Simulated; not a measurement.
Theory: DFT PBE, scalar-relativistic, plane waves, PAW. Settings: cutoff 420 eV, Γ-centred meshes spaced at most about 0.3 Å⁻¹, and about 0.25 Å⁻¹ or finer for metals (2π included), Gaussian smearing. No spin polarisation in the final relaxations.

Temperature and zero-point effects are left out.

Compare these two cells of CdIn2O2, each relaxed at this level.

A.

```yaml
crystal:
  lattice:
    - [3.64226, 0.00000, 0.00000]
    - [-1.82113, 3.15429, 0.00000]
    - [0.00000, 0.00000, 7.84131]
  atoms:
    - { symbol: Cd, position: [0.00000, 0.00000, 0.00000] }
    - { symbol: In, position: [0.66667, 0.33333, 0.68901] }
    - { symbol: In, position: [0.33333, 0.66667, 0.31099] }
    - { symbol: O, position: [0.66667, 0.33333, 0.38851] }
    - { symbol: O, position: [0.33333, 0.66667, 0.61149] }
```

B.

```yaml
crystal:
  lattice:
    - [3.59096, 0.00000, 0.00000]
    - [-1.79548, 3.10986, 0.00000]
    - [0.00000, 0.00000, 9.56842]
  atoms:
    - { symbol: Cd, position: [0.66667, 0.33333, 0.00000] }
    - { symbol: In, position: [0.00000, 0.00000, 0.66050] }
    - { symbol: In, position: [0.00000, 0.00000, 0.33950] }
    - { symbol: O, position: [0.66667, 0.33333, 0.50000] }
    - { symbol: O, position: [0.33333, 0.66667, 0.00000] }
```

Problem. Which would you expect to be lower, and how large is the difference?

Solution. A is lower, by 248 meV/atom. A has space group P-3m1 (No. 164), 18.0 Å³/atom and no gap on its mesh; B has space group P-6m2 (No. 187), 21.4 Å³/atom and no gap. Counting O atoms around Cd and In (those within 1.25 times the shortest such distance or 1.15 times the sum of covalent radii; the shortest distance is added where it is long for a bond), A has Cd 6 from 3.7 Å, In 4 and B has Cd 3, In 3 from 2.6 Å. In A, Cd has 6 In at 3.22 Å, 6 Cd at 3.64 Å and 6 O at 3.70 Å; In has 3 O at 2.19 Å, 1 O at 2.36 Å and 3 Cd at 3.22 Å; O is surrounded by 3 In at 2.19 Å, 1 In at 2.36 Å, 3 O at 2.73 Å, 6 O at 3.64 Å and 3 Cd at 3.70 Å. In B, Cd has 3 O at 2.07 Å; around In lie 3 O at 2.58 Å; O on its first site has 6 In at 2.58 Å; 1 more site not described. Both come from invented guesses.

No dispersion correction is applied, so the spacing and binding between layers, chains or molecules are poorly described (P-6m2), and this can change margins and order among such cells. Cells relaxed within their symmetry can be saddle points.

Run times: of two of the runs behind this (PBE cell relaxation; inputs of 5 atoms), the shorter took 2.5 min of wall time and the longer 2.6 min, on one thread of Intel Xeon at 2.7 GHz. Launch command: `dft run input.yaml --threads 1 --pin off --max-ram 2560MiB --backend cpu --events-out ev --progress --plain --runs-dir out`. The hosts were shared with other jobs. The program was a development build.
